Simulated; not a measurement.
NaH4ClO2 — ¹⁷O NMR of the central transition

Cell: a COD entry, ions relaxed with PBE at fixed cell.

Space group P2_1/c (No. 14); a = 6.3313, b = 10.1178, c = 6.5029 Å, β = 114.41°.

```csv
site,Wyckoff,site symmetry,x,y,z
Na,4e,1,0.0177,0.1692,0.4508
H5,4e,1,0.7694,0.4141,0.2192
H9,4e,1,0.6238,0.3059,0.0557
H13,4e,1,0.3857,0.5214,0.2539
H17,4e,1,0.2520,0.4575,0.3851
Cl,4e,1,0.2936,0.1194,0.2117
O25,4e,1,0.7806,0.3231,0.1698
O29,4e,1,0.2321,0.4884,0.2344
```

One atom of each set is listed.

Method: Kohn–Sham DFT, PBE, plane waves and PAW, scalar-relativistic, 420 eV cutoff, Γ-centred 4×2×3 k-points, fixed occupations.

¹⁷O has I = 5/2 and Q = -25.58 mb (Pyykkö 2018); at 11.7 T its Larmor frequency is ν₀ = 67.6 MHz. Only the quadrupole interaction is simulated: positions count from each site's isotropic chemical shift, and J coupling is left out, as are shift anisotropy and dipolar coupling, which fast spinning averages.

Q: Simulate the second-order pattern (fast magic-angle spinning, Gaussian broadening 1 kHz) of site O25 (2 H at 0.98–0.99 Å, angle 103°; also 2 Na at 2.40–2.46 Å).

A: The calculation gives C_Q = 8.96 MHz and η = 0.77, so ν_Q = 1.34 MHz and the centre of gravity lies at -126 ppm (-8.52 kHz).

offset (kHz), height and a bar:
```
   -20.67          0 
   -20.11          1 
   -19.55          4 #
   -18.99          8 ##
   -18.43          9 ###
   -17.87         12 ####
   -17.32         18 #####
   -16.76         21 ######
   -16.20         22 #######
   -15.64         23 #######
   -15.08         24 #######
   -14.52         25 ########
   -13.96         27 ########
   -13.40         28 ########
   -12.85         30 #########
   -12.29         32 ##########
   -11.73         36 ###########
   -11.17         50 ###############
   -10.61         82 ########################
   -10.05        100 ##############################
    -9.49         91 ###########################
    -8.94         84 #########################
    -8.38         89 ###########################
    -7.82         89 ###########################
    -7.26         76 #######################
    -6.70         64 ###################
    -6.14         56 #################
    -5.58         51 ###############
    -5.02         47 ##############
    -4.47         44 #############
    -3.91         41 ############
    -3.35         39 ############
    -2.79         37 ###########
    -2.23         36 ###########
    -1.67         34 ##########
    -1.11         32 ##########
    -0.55         26 ########
     0.00         12 ####
     0.56          2 #
     1.12          0
```

Time and hardware: the run behind this (32 atoms in its input) took 6.3 min of wall time on one thread of Arm Neoverse V1. The command was `dft run input.yaml --threads 1 --pin off --max-ram 3072MiB --backend cpu --events-out ev --progress --plain --runs-dir out`. The host was shared, and the program was a development build.
